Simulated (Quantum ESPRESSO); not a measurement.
# HfGe in Quantum ESPRESSO: the effect of functional

Crystal: HfGe.

```
CELL_PARAMETERS angstrom
3.59577 0.00000 0.00000
0.00000 3.59577 0.00000
0.00000 0.00000 3.59577
ATOMIC_POSITIONS crystal
Hf 0.00000 0.00000 0.00000
Ge 0.50000 0.50000 0.50000
```

The cell was built by a generator and needn't be a form met in nature.

Alike in all runs:

| Item | Value |
| --- | --- |
| Program | Quantum ESPRESSO 7.5 |
| Task | phonon dispersion |
| Cutoff | 612 eV |
| Density cutoff | 4898 eV |
| k mesh | 6 × 6 × 6 |
| Occupations | cold, width 0.2 eV |
| Spin | no spin polarisation |

Each run relaxes the cell or the atoms first.

```tsv
functional	potentials or basis	relaxed volume (Å³/atom)	highest phonon frequency (cm⁻¹)
LDA	GBRV 1.5 LDA	?	?
PBE	GBRV 1.5 PBE	18.77	178
PBEsol	GBRV 1.5 PBEsol	18.04	187
```

Q: What does the run with functional LDA give?

A: Relaxed volume 17.54 Å³/atom; highest phonon frequency 192 cm⁻¹.

Caveats: the mesh is thin for the phonons of a metal; some modes are imaginary; the volume moved by over 15 % at a fixed basis, so the end points are rough.

Run times: 3 timed runs behind this took 6.3 to 6.8 min of wall time each, on 4 MPI ranks of Arm Neoverse V1. The hosts were shared with other jobs, which can slow a run.
